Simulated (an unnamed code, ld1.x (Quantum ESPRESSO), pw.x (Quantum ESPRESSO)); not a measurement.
niobium: does the RRKJ potential hold in the solid?

```
Element                 : niobium (Nb)
Generator               : ld1.x (Quantum ESPRESSO) 7.5
Type                    : norm-conserving RRKJ (Kleinman–Bylander form)
Functional              : PBEsol
Relativity              : scalar-relativistic
Frozen core             : [Kr]
Valence charge          : 5
Reference configuration : 4d4 5s1 5p0
Partial waves           : 5p (bound, empty): rc 3.95 bohr; 4d (bound): rc 2.55 bohr; 5s (bound): rc 2.45 bohr
Local potential         : the s channel
Core correction         : none
```

Atomic tests: cutoffs needed: 25 Ry and 30 Ry (the cutoffs (Ry, on a coarse ladder) from which the occupation-weighted sum of valence levels, in a spherical-Bessel basis at the reference potential, stays within 10 and 1 mRy of its value at 400 Ry); ghost test: no extra level below or beside the all-electron valence levels (p, d, s, f tested) (spherical-Bessel basis up to 400 Ry, 20 bohr box); largest excitation error: -86 meV (all-electron minus pseudo) for 4d2 5s0 5p0, out of 7 test configurations.

Crystal test: fcc Nb in pw.x 7.5, no spin, 14³ k-points, Fermi–Dirac smearing 0.01 Ry, cutoffs 40/160 Ry. The reference is all-electron LAPW (unnamed code) with the same functional, mesh and smearing; V0 and B0 come from Birch–Murnaghan fits to the pressures at five volumes. Errors are pseudo minus all-electron; Δ is the rms difference of the E(V) curves that follow from these fits, minima aligned, over ±6 % about the mean V0. Mesh and smearing are coarse, so the numbers serve the comparison and aren't converged zero-temperature values; the lattice is a test structure that the element need not adopt.

All-electron: a0 = 4.172 Å (V0 = 18.15 Å³/atom), B0 = 173.4 GPa.

**Question.** How far does the potential miss the all-electron equation of state?

**Answer.** mean pressure error (GPa): +8.32; a0 (Å): 4.237; a0 error (%): +1.56; B0 error (%): -5.9; Δ (meV/atom): 31.7. The largest radius (3.95 bohr) exceeds half the bond length (2.79 bohr), so the spheres overlap, which is one possible source of error among others. This is a poor potential for the solid.

```json
{"V (Å³/atom)": "17.222", "P all-electron (GPa)": "10.03", "P pseudo (GPa)": "19.36"}
{"V (Å³/atom)": "17.675", "P all-electron (GPa)": "4.84", "P pseudo (GPa)": "13.63"}
{"V (Å³/atom)": "18.128", "P all-electron (GPa)": "0.22", "P pseudo (GPa)": "8.51"}
{"V (Å³/atom)": "18.581", "P all-electron (GPa)": "-3.89", "P pseudo (GPa)": "3.93"}
{"V (Å³/atom)": "19.034", "P all-electron (GPa)": "-7.55", "P pseudo (GPa)": "-0.16"}
```

**Question.** At the middle volume, how do free energy and pressure move when the wave cutoff is lowered (ecutrho kept at four times it)?

**Answer.**

```
cutoff (Ry)  shift of F (meV/atom)  shift of P (GPa)
         18                 +766.0            -34.81
         24                  +32.9             -2.49
         32                   +5.9             +0.05
```

The run at the middle volume (104 k-points, 8 iterations) took about 5.1 s on one core of a shared host (Neoverse-V2, 96 threads, 742 GiB, load 54).
